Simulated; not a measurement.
## Calculated with an electronic-structure code: MgCrF₆, settings compared

Launch command:

```bash
dft run input.yaml --threads 1 --pin off --max-ram 2560MiB --backend cpu --events-out ev --progress --plain --runs-dir out
```

The input file (plane waves):

```yaml
crystal:
  lattice:
    - [5.148176, -0.017484, 0.022019]
    - [-2.58923, 4.361302, 0.020762]
    - [0.029043, -2.870133, 4.444849]
  atoms:
    - { symbol: Cr, position: [0.003878, 0.045917, 0.003692], spin: 1.3 }
    - { symbol: F, position: [0.230631, 0.894681, 0.761353] }
    - { symbol: F, position: [0.87574, 0.088655, 0.7362] }
    - { symbol: F, position: [0.647581, 0.504289, 0.755807] }
    - { symbol: F, position: [0.741558, 0.073779, 0.26556] }
    - { symbol: F, position: [0.144777, 0.919874, 0.226589] }
    - { symbol: F, position: [0.329818, 0.462694, 0.221436] }
    - { symbol: Mg, position: [0.473553, 0.008548, 0.511388] }
kpoints:
  mp_grid: { grid: [4, 5, 4], shift: [0.0, 0.5, 0.0] }
magnetization:
  spin_polarized: true
scf:
  occupations: { method: fermi_dirac }
hamiltonian:
  pseudopotentials: { kind: paw }
  xc: r2scan
  hubbard:
    projectors: all-electron-ortho-atomic
    sites: [{ species: Cr, l: d, u_eff: 3.3 }]
    double_counting: amf
basis:
  ecutwfc: 500
output:
  forces: true
  stress: true
  eigenvalues: true
```

Origin of the cell: a strained cell with displaced atoms, so it need not be a known compound.

The smearing width isn't typed, so it takes its default of 0.1 eV.

Output of this run (shortened):

```
SCF iter   1: F=—  HF=-10174.598370 eV  Δρ=7.35e-2  dr2=1.13e1  dr2_τ=6.86e-2  dr2_m=5.64e-1  M=1.999 μB ∫|m|=2.125 μB  defer=34
SCF iter   2: F=—  HF=-10173.992233 eV  Δρ=3.03e-2  dr2=2.11e0  dr2_τ=4.27e-2  dr2_m=9.23e-2  M=2.000 μB ∫|m|=2.150 μB  defer=129  κ⁻¹=1.0e0(r=1)
SCF iter   3: F=—  HF=-10174.571235 eV  Δρ=2.15e-2  dr2=1.23e0  dr2_τ=1.33e-2  dr2_m=8.25e-3  M=2.000 μB ∫|m|=2.138 μB  defer=159  κ⁻¹=1.2e-2(r=2)
SCF iter   4: F=—  HF=-10175.099014 eV  Δρ=7.13e-3  dr2=1.17e-1  dr2_τ=2.65e-3  dr2_m=9.59e-4  M=2.000 μB ∫|m|=2.122 μB  defer=185  κ⁻¹=4.7e-4(r=3)
SCF iter   5: F=—  HF=-10175.262585 eV  Δρ=4.29e-3  dr2=4.25e-2  dr2_τ=6.94e-4  dr2_m=1.72e-3  M=2.000 μB ∫|m|=2.096 μB  defer=210  κ⁻¹=3.5e-4(r=4)
[… 24 lines left out …]
SCF iter  30: F=—  HF=-10175.488878 eV  Δρ=2.20e-5  dr2=3.06e-7  dr2_τ=1.13e-8  dr2_m=2.59e-8  M=2.000 μB ∫|m|=2.061 μB  defer=210  κ⁻¹=5.2e-4(r=8)
SCF iter  31: F=—  HF=-10175.488886 eV  Δρ=1.71e-5  dr2=1.79e-7  dr2_τ=7.15e-9  dr2_m=1.43e-8  M=2.000 μB ∫|m|=2.061 μB  defer=210  κ⁻¹=1.4e-3(r=8)
SCF iter  32: F=—  HF=-10175.488898 eV  Δρ=9.56e-6  dr2=6.30e-8  dr2_τ=3.09e-9  dr2_m=1.27e-8  M=2.000 μB ∫|m|=2.060 μB  κ⁻¹=6.3e-4(r=8)
SCF iter  33: F=—  HF=-10175.488898 eV  Δρ=5.85e-6  dr2=3.19e-8  dr2_τ=1.28e-9  dr2_m=2.53e-9  M=2.000 μB ∫|m|=2.060 μB  κ⁻¹=6.1e-3(r=8)
SCF iter  34: F=-10175.488899 eV  HF=-10175.488899 eV  Δρ=2.17e-6  dr2=7.05e-9  dr2_τ=2.36e-10  dr2_m=4.72e-10  M=2.000 μB ∫|m|=2.060 μB
an SCF along what the orbitals of the run's state read of its open shells (or to have them read: on a GPU, or by another smearing), with the run's symmetry operations kept, reached no lower state that the run goes on to. […]
this state was not tested for a lower state beside it, because the mixer in use, unlike msr1, does not test its closes by its own steps (another_mixer; see scf.mixing.algorithm and scf.lower_state_search)
SCF converged after 34 iterations
Magnetization: 2.0000 μB (34.0000 up, 32.0000 down)
Absolute magnetization: 2.0460 μB (∫|ρ↑−ρ↓|, with the PAW one-centre terms)
Spin contamination: 0.0036 ħ² per cell (⟨S²⟩ above its minimum at these occupations)
Per-site moments (μB) at R_I (Å): [(1.348887, 0.683172), (0.048781, 0.778930), (0.047201, 0.707089), (0.014833, 0.769548), (0.060334, 0.782442), (0.023811, 0.774248), (0.053896, 0.683172), (0.000910, 0.769548)]
Free energy (F): -10175.488899 eV
Harris-Foulkes:  -10175.488899 eV  (|F-HF|=2.59e-8)
Internal energy: -10175.488883 eV  (E = F + TS)
E sigma→0 (E₀):  -10175.488891 eV
Entropy (-TS):   -0.000015 eV (-0.002 meV/atom)
Fermi energy:    2.288880 eV
--- Per-component energies (eV) ---
  E_band       = -1091.110864
  E_kinetic    = 1661.529219
  E_local      = -7838.285535  (includes V_loc(G=0)·N_el)
  E_nonlocal   = 607.197388
  E_hartree    = 3022.430324
  E_xc         = -638.690467
  E_vxc        = -934.448272  (∫ρ·V_xc dr)
  E_hubbard    = -1.009241  (on-site DFT+U / exact-exchange correction)
  E_vhub       = -2.018406  (the Hubbard potential's part of the band-sum identity)
  E_paw        = -2712.262532  (= ΣΔE_a)
  E_vpaw       = -696.483786  (= ΣTr[D̂ρ^β])
  E_aug_tail   = 0.006439  (compensation charges beyond the density's cutoff)
  E_vtau       = 66.531818  (kinetic-family band-sum trace: ∫τ·v_τ [+ j·A + Jᵃ·Aᵃ] dr)
  E_ewald      = -4275.917595
[… 10 lines left out …]
  atom   5  F      0.782741     1.355000    -1.159823
  atom   6  F     -0.414220    -0.246479    -0.112047
  atom   7  F      0.499227     2.509590     1.998415
  atom   8  Mg     0.083569     0.227453    -0.353640
  max |Σ_I F_I| component: 2.91e-5 eV/Å
--- Stress (GPa, compression-positive) ---
       -0.927995       0.407589       2.423509
        0.407549       3.759892       1.678378
        2.423144       1.678287       2.230199
  P = ⅓ Tr σ = 1.6874 GPa (16.874 kbar)
Occupation matrices written to <dir>
```

The same input was run again with these changes:

1. `hamiltonian.hubbard` { projectors: all-electron-ortho-atomic, sites: [{ species: Cr, l: d, u_eff: 3.3 }], double_counting: amf } → { sites: [{ species: Cr, l: d, u_eff: 6.0 }], double_counting: amf }
2. `scf.convergence.dr2_threshold` default → 1.0e-08
3. `scf.occupations.method` fermi_dirac → cold; `scf.occupations.width` default → 0.005; `crystal.symmetry` default → { detect: false }

```csv
run,end,SCF iterations,P (GPa),max force component (eV/Å),moment (μB),ΔE(σ→0) (meV/atom)
base,converged,38,1.69,6.166,2.00,0
1,converged,46,2.06,6.242,2.00,–
2,converged,39,1.69,6.166,2.00,0.00
3,cut by time,36,–,–,–,–
```

Energies are compared only where functional, datasets, charge and starting cell are the same.

Caveats of the base run: one start, so the magnetic state may not be the lowest; the given cell is far from equilibrium, with atoms too close or a volume far off.

The base run ran for 10 min on 1 thread of Arm Neoverse V1 (shared host), peak memory 1.4 GiB, from the program's own first density.
